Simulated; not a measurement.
**Optical constants of Zr2ZnCd**

These are results of an electronic-structure code, DFT PBE, scalar-relativistic, plane waves, PAW, not measurements. Settings: 420 eV plane-wave cutoff, Γ-centred 12×12×6 mesh, Fermi-Dirac smearing of 0.15 eV. No spin polarisation.

The cell, relaxed at this level:
```xyz
4
Lattice="3.1150 0.0000 0.0000 0.0000 3.1150 0.0000 0.0000 0.0000 8.3087" Properties=species:S:1:pos:R:3 pbc="T T T"
Zr    1.5575    1.5575    2.2459
Zr    1.5575    1.5575    6.0628
Zn    0.0000    0.0000    4.1543
Cd    0.0000    0.0000    0.0000
```

The cell was built by swapping an element in a database structure (itself possibly hypothetical) and relaxing; it need not be the stable form of this composition. In a metal these results depend on the k mesh and the smearing.

Independent-particle response (no local fields, no excitons) on a 22×22×8 mesh, broadened by 0.1 eV; the Drude term is undamped and its weight carries the smearing above, which sets much of it in a semimetal. The run couldn't bound its error over part or most of this range, so small peaks and near ties are unsure. Light polarised along y. ε₁ lacks the small share of bands above those solved.

Problem. Tabulate ε₁ and ε₂ against photon energy.

Solution.
```
E (eV)        ε₁      ε₂
   0.1  -2336.78  149.59
   0.6    -71.51   51.65
   1.1    -17.27   20.93
   1.6     -1.60   17.48
   2.1      3.17   16.59
   2.6      0.25   17.34
   3.1     -5.25   12.71
   3.6     -2.49    9.83
   4.1     -1.44   10.33
   4.6     -2.15    7.83
   5.1     -1.27    8.91
   5.6     -3.23    8.22
   6.1     -3.66    6.62
   6.6     -4.50    7.04
   7.1     -4.60    4.10
   7.6     -3.56    3.17
   8.1     -2.87    2.13
   8.6     -1.87    2.60
   9.1     -2.64    2.40
```

Problem. Where is the highest local maximum of ε₂ between 0.3 and 9 eV?

Solution. At 2.8 eV, where ε₂ = 20.5.

Run time: the PBE single point behind this (4 atoms in its input) took 8 min (wall time) on one thread (processor not recorded). The program was a development build.
